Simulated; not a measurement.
Convergence of CuO

```
Cu O
1.0
     0.00000    2.26180    2.26180
     2.26180    0.00000    2.26180
     2.26180    2.26180    0.00000
Cu O
1 1
Direct
  0.00000 0.00000 0.00000
  0.25000 0.25000 0.25000
```

Atom numbers follow the list: Cu1, O2.

The cell was built from the zincblende type and relaxed in the same program, and has space group F-43m; it needn't be a known or the stable phase.

Level of theory: DFT, PBE, all-electron LAPW, scalar-relativistic.

Sampling and basis: a Γ-centred 16×16×16 k mesh, Fermi–Dirac smearing of 0.05 eV, basis error target 1 meV/atom, no spin polarisation. One setting is then changed at a time.

```csv
k mesh,free energy less the base's (meV/atom),P (GPa),cutoff chosen (eV)
16×16×16 (base),0.0,0.05,436
5×5×5,?,0.02,436
8×8×8,-1.5,?,436
12×12×12,-0.1,0.02,436
22×22×22,0.0,0.05,436
```

(1) What belongs in the row "5×5×5", column "free energy less the base's (meV/atom)"?

(2) Fill in "P (GPa)" for the row "8×8×8".

Results:

(1) -5.4.

(2) -0.02.

Timing: 5 timed runs behind this (inputs of 2 atoms) needed 4.4 to 96 s of wall time each (median 22 s), on one thread of AMD EPYC 7R43 (Zen 3) or Arm Neoverse V2. The hosts were shared, so the times are rough. The program was a development build.
